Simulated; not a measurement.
input.yaml

```yaml
crystal:
  lattice:
    - [3.545913343, 0.0, 0.0]
    - [-1.7729566715, 3.0708510346, 0.0]
    - [0.0, 0.0, 5.5308926052]
  atoms:
    - { symbol: "Y", position: [0.3333333333, 0.6666666667, 0.25] }
    - { symbol: "Y", position: [0.6666666667, 0.3333333333, 0.75] }
hamiltonian:
  xc: pbesol
  pseudopotentials:
    kind: paw
    paw:
      "Y": "pseudopotentials/Y.paw"
basis:
  ecutwfc: 420
  fft_grid_basis: typed
kpoints:
  mp_grid: { grid: [17, 17, 9], shift: [0, 0, 0] }
magnetization:
  spin_polarized: false
scf:
  occupations: { method: fermi_dirac, width: 0.1 }
output:
  stress: true
```

Terminal output

```
Warning: the record states the generating functional pbe (its physics header spells it `PBE`), which answers neither for hamiltonian.xc's functional nor for the pbesol family's — results may be inconsistent (PPs are generated against a specific XC)
Engine: dft, x86_64-unknown-linux-gnu
Pseudopotentials: kind: paw
Pseudopotential: Y, paw, valence charge 11, recommended cutoff 420 eV (normal) 
Functional definition: PBEsol
  exchange = pbesol_x
  correlation = pbesol_c
Crystal: 2 atoms, lattice volume = 60.226 Å³
Basis set: ecut = 420 eV, 1153 PW (Γ)
Bands: 15, of which v1, the nominal top of the filled ones, is band 11 counted from 1 (10 counted from 0)
Symmetry: 24 space group operations
Space group: P63/mmc (ITA 194), of the structure as read, at distance tolerance 3.9e-5 Å
k-points: 165 of 2601
Non-local potential: Y, projectors of the file, l = 0: 3, l = 1: 2, l = 2: 2, l = 3: 1
PAW form: soft (Blöchl's): semilocal exchange-correlation on the pseudo side does not see the compensation charge
PAW frozen core: Y, regenerated for the run's functional, and the local potential with it (the file was generated under x = pbe(κ = 0.804, μ = 0.2195149727645171), c = pbe(β = 0.06672455060314922))
PAW one-centre angular grid: Y, 590 points (default); XC on 64 Gauss nodes
Initial density: superposition of atomic densities (neutral atoms: chi_scale 0, normalization atom), corrected by the library's trained network
Initial wavefunctions: pseudopotential atomic-orbital guess
Functional: x = pbesol(κ = 0.804, μ = 0.12345679012345678), c = pbesol(β = 0.046)
SCF iter   1: F=—  HF=-7590.191313 eV  |F-HF|=—  |Δ(HF+E_count)|=         —  Δρ=2.45e-3  dr2=2.67e-3  ethr=1.77e-3  ⟨swp⟩=4.4  Hψ=10862  notcnv=0
SCF iter   2: F=—  HF=-7590.190835 eV  |F-HF|=—  |Δ(HF+E_count)|=   4.78e-4  Δρ=1.35e-3  dr2=8.53e-4  ethr=1.21e-5  ⟨swp⟩=2.3  Hψ=5236  notcnv=0
SCF iter   3: F=—  HF=-7590.190714 eV  |F-HF|=—  |Δ(HF+E_count)|=   1.21e-4  Δρ=2.29e-4  dr2=5.26e-5  ethr=3.88e-6  ⟨swp⟩=1.9  Hψ=2787  notcnv=0
SCF iter   4: F=—  HF=-7590.190696 eV  |F-HF|=—  |Δ(HF+E_count)|=   1.77e-5  Δρ=8.66e-5  dr2=4.61e-6  ethr=2.39e-7  ⟨swp⟩=2.4  Hψ=3305  notcnv=0
iter 5 did not close the SCF: its close was put off for the readings that it lacked (scf_convergence_deferred on its scf_iter line)
SCF iter   5: F=-7590.190695 eV  HF=-7590.190695 eV  |F-HF|=3.55e-8  |Δ(HF+E_count)|=   1.52e-6  Δρ=1.38e-5  dr2=9.39e-8  ethr=2.10e-8  ⟨swp⟩=2.0  Hψ=4251  notcnv=0
SCF iter   6: F=-7590.190695 eV  HF=-7590.190695 eV  |F-HF|=1.24e-9  |Δ(HF+E_count)|=   1.12e-8  Δρ=2.84e-6  dr2=3.42e-9  ethr=4.27e-10  ⟨swp⟩=2.0  Hψ=8919  notcnv=0
SCF 1 converged in 6 iterations: F = -7590.190695 eV  dr2 = 3.42e-9
SCF converged after 6 iterations
Free energy (F): -7590.190695 eV
Harris-Foulkes:  -7590.190695 eV  (|F-HF|=1.24e-9)
Internal energy: -7590.075744 eV  (E = F + TS)
E sigma→0 (E₀):  -7590.133219 eV
Entropy (-TS):   -0.114951 eV (-57.475 meV/atom)
Fermi energy:    10.227997 eV
--- Per-component energies (eV) ---
  E_band       = -219.624785
  E_kinetic    = 611.867299
  E_local      = -1167.667872  (includes V_loc(G=0)·N_el)
  E_nonlocal   = 103.981502
  E_hartree    = 369.258550
  E_xc         = -343.722279
  E_vxc        = -396.744314  (∫ρ·V_xc dr)
  E_paw        = -5547.083480  (= ΣΔE_a)
  E_vpaw       = -109.577002  (= ΣTr[D̂ρ^β])
  E_aug_tail   = 0.000004  (compensation charges beyond the density's cutoff)
  E_ewald      = -1617.007014
  E_core_change = 0.297546  (= ΣΔE_core)
  E_smearing   = -0.114951  (= −TS)
  E_closure    = -0.000000  (closes the sum)
  Σ components = -7590.190695   (vs F -7590.190695, Δ=0.00e0)
--- Stress (GPa, compression-positive) ---
        1.809355       0.000000       0.000000
        0.000000       1.809355      -0.000000
        0.000000      -0.000000       1.926683
  P = ⅓ Tr σ = 1.8485 GPa (18.485 kbar)
```

Time and hardware: a run of the PBEsol equation of state behind this (2 atoms in its input) took 2 s (wall time) on 4 threads (processor not recorded). The program was a development build.
